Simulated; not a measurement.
Computed with an electronic-structure code, not measured. Plane-wave DFT: an element X is put into a periodic supercell of the crystal below and the atoms relax. X is one of the candidates, and is told by the neutral defect's formation energy over the elements (uncorrected), its moments where the run had spin, and its relaxed neighbours, eight at most.

```
cell
1.0
     0.0000    3.8187    3.8187
     3.8187    0.0000    3.8187
     3.8187    3.8187    0.0000
La Ir
2 4
Direct
  0.7500 0.7500 0.7500
  0.5000 0.5000 0.5000
  0.1250 0.1250 0.1250
  0.6250 0.1250 0.1250
  0.1250 0.6250 0.1250
  0.1250 0.1250 0.6250
```

| quantity | value |
| --- | --- |
| host atoms in supercell | 24 |
| functional | PBEsol |
| wave cutoff | 420 eV |
| k mesh | 3, 3, 3 |
| k shift | 0, 0, 0 mesh steps |
| gaussian smearing | 0.05 eV |
| start displacement | 0.03 angstrom |
| electrons started on | no chosen atoms |
| candidate elements | C, P, Cl, Br, Y, Pb |
| found formation energy | 1.632 eV |
| found largest move from host sites | 0.114 angstrom |

```json
{"supercell vector": "A", "supercell times a (host cell vectors)": "1", "supercell times b (host cell vectors)": "-1", "supercell times c (host cell vectors)": "1"}
{"supercell vector": "B", "supercell times a (host cell vectors)": "1", "supercell times b (host cell vectors)": "1", "supercell times c (host cell vectors)": "-1"}
{"supercell vector": "C", "supercell times a (host cell vectors)": "-1", "supercell times b (host cell vectors)": "1", "supercell times c (host cell vectors)": "1"}
```

```json
{"change element": "X", "change kind": "on Ir", "change place a (host cell vectors)": "0.125", "change place b (host cell vectors)": "0.125", "change place c (host cell vectors)": "0.125"}
```

| found neighbour element | found neighbour distance (angstrom) |
| --- | --- |
| Ir | 2.76 |
| Ir | 2.76 |
| Ir | 2.76 |
| Ir | 2.76 |
| Ir | 2.76 |
| Ir | 2.76 |
| La | 3.279 |
| La | 3.28 |

Question: Which element is X?

Answer: Y.

Caveats: one random start near the defect, so other minima are possible; the supercell is small.

Wall times: PBEsol single point (24 atoms), 5.7 s; PBEsol cell relaxation (6 atoms), 12 s; PBEsol relaxation (24 atoms), 1.9 min. They ran on 8 threads of Intel Xeon Platinum 8175M (Skylake/Cascade Lake). Launch command: `dft run input.yaml --threads 8 --pin off --max-ram 14336MiB --backend cpu --events-out ev --progress --plain --runs-dir out`. The times give a sense of scale, and aren't a controlled comparison. The machines were shared, so the times are rough. The program was a development build.
